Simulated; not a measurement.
## Trial structures of Na2GeI4

Na2GeI4 was placed in 8 structures, borrowed from other compounds or built from prototypes, and relaxed with PBEsol and then r2SCAN+rVV10 in a plane-wave code, symmetry kept. Energies are static, from a final single point; gaps are the least over its mesh and special points. No spin polarisation and no zero-point or thermal terms; whether a cell exists isn't addressed.

```csv
start,ends in,volume (Å³/atom),"energy, r2SCAN+rVV10 (meV/atom)","gap, r2SCAN+rVV10 (eV)",shaken (PBEsol)
Cu2WS4 type (No. 111),P-42m,38.37,133,2.09,falls 125 meV
Ti2NiS4 type (No. 12),C2/m,34.76,43,2.40,returns (7 atoms)
Cu2HgI4 type (No. 121),I-42m,39.41,136,1.87,falls 102 meV
Al2ZnS4 type (No. 82),I-4,43.00,151,2.63,returns (7 atoms)
Bi2PbSe4 type (No. 166),R-3m,37.03,202,0.36,falls 110 meV
K2PdCl4 type (No. 123),P4/mmm,37.46,247,metal,falls 223 meV
K2MgH4 type (No. 139),I4/mmm,38.59,159,0.95,falls 56 meV
Li2MnBr4 type (No. 65),Cmmm,35.35,0,2.68,returns (7 atoms)
```
Energies count from the lowest cell; the last column tells what a randomly displaced small cell does when relaxed without symmetry, which tests only the distortions that fit it.

Of the symmetric cells the lowest is the one started from Li2MnBr4 type (No. 65), which ends in Cmmm (No. 65), 43 meV an atom below the next (Ti2NiS4 type (No. 12)). With PBEsol some shaken cells land within 15 meV an atom of the lowest symmetric one. Other structures, not tried here, could lie lower.

The cells shaken are PBEsol's, whose volumes can differ from those tabled by ten per cent. The falls are PBEsol's, in meV an atom on the shaken cell's own mesh; a cell that falls isn't a minimum, and its place in the table may change once it distorts.

The cells in order of energy (the first three):
- Li2MnBr4 type (No. 65): Cmmm, 35.35 Å³ an atom. Around Na lie 6 I at 3.14–3.15 Å; around Ge lie 6 I at 3.03–3.04 Å; around I lie 2 Ge at 3.04 Å and 2 Na at 3.15 Å; around I lie 1 Ge at 3.03 Å and 4 Na at 3.14 Å.
- Ti2NiS4 type (No. 12): C2/m, 34.76 Å³ an atom. Na has 6 I at 3.06–3.34 Å; Ge has 6 I at 2.96–3.05 Å; I has 1 Ge at 2.96 Å and 3 Na at 3.06–3.14 Å; I has 2 Ge at 3.05 Å and 3 Na at 3.23–3.34 Å.
- Cu2WS4 type (No. 111): P-42m, 38.37 Å³ an atom. Na is surrounded by 4 I at 3.06 Å; Ge is surrounded by 4 I at 2.94 Å; I is surrounded by 1 Ge at 2.94 Å and 2 Na at 3.06 Å.

The lowest symmetric cell:
```
Na Ge I
1.0
     4.50491   -6.29614    0.00000
     4.50491    6.29614    0.00000
     0.00000    0.00000    4.36262
Na Ge I
2 1 4
Direct
  0.50000 0.00000 0.50000
  0.00000 0.50000 0.50000
  0.00000 0.00000 0.00000
  0.76498 0.76498 0.50000
  0.23502 0.23502 0.50000
  0.75911 0.24089 0.00000
  0.24089 0.75911 0.00000
```

No spin-orbit coupling is included; it can move band edges with weight on the heavy atoms by tenths of an eV.

Wall time of the runs with 7 atoms in the input: r2SCAN+rVV10 single point (8 runs), 20 to 62 s each; PBEsol relaxation (16 runs), 19 s to 9.1 min each; r2SCAN+rVV10 relaxation (8 runs), 63 s to 3.3 min each. They ran on 4 threads of various Arm Neoverse and Intel Xeon processors. Launch command: `dft run input.yaml --threads 4 --pin off --max-ram 4608MiB --backend cpu --events-out ev --progress --plain --runs-dir out`. Each time covers all that its run computed. The hosts were shared with other jobs. The program was a development build.
